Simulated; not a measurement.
**Stability checks on a candidate for Ho2C**

The structure comes from a generated guess, relaxed at this level; another structure or a mixture of phases may lie lower.

All numbers below come from DFT PBE, scalar-relativistic, plane waves, PAW, and for the lanthanide a 4f-in-core norm-conserving potential. Cutoff 690 eV, Γ-centred 6×6×10 mesh (6-atom cell), Gaussian smearing of 0.10 eV, no spin polarisation.

Space group P4_2/mnm (No. 136). a = 5.982 Å, b = 5.982 Å, c = 3.562 Å, α = 90.00°, β = 90.00°, γ = 90.00°
```tsv
atom	site	symmetry	x	y	z
Ho	4f	m.2m	0.7980	0.2020	0.5000
C	2a	m.mm	0.5000	0.5000	0.5000
```

Formation energies are uncorrected and refer to the elements' standard structures at the same level.

Problem. These tests were run: energy against the elements; phonons on a 1×1×2 q mesh. What do they show?

Solution.

| test | result |
| --- | --- |
| energy against the elements | −0.21 eV/atom |
| phonons on a 1×1×2 q mesh | imaginary modes down to 15i cm⁻¹ |

It fails none of these tests outright. Other phases of the system weren't compared here, so this isn't yet thermodynamic stability. Undecided within the accuracy: phonons on a 1×1×2 q mesh.

The reference form of C is held partly by dispersion forces, which this level lacks. The run for the phonons used a 6×6×10 k mesh and Fermi–Dirac smearing of 0.15 eV.

The lanthanide is trivalent by construction, without f bands, f moments or other valences. The reference runs of the other elements, and any phases without the lanthanide, used 420 eV, which shifts energies against them by under 10 meV/atom. The lanthanide's reference is the lowest of its hcp, dhcp and fcc cells.

Wall times, where recorded: PBE single point (6 atoms), 7.9 s; PBE cell relaxation (2 runs, 6 atoms), 46 s to 1.8 min each; PBE phonon run, 27 min. They ran on one thread of Arm Neoverse V2. Launch command: `dft run input.yaml --threads 1 --pin off --max-ram 2560MiB --backend cpu --events-out ev --progress --plain --runs-dir out`. Each time covers all that its run computed. The hosts were shared, and the program was a development build.
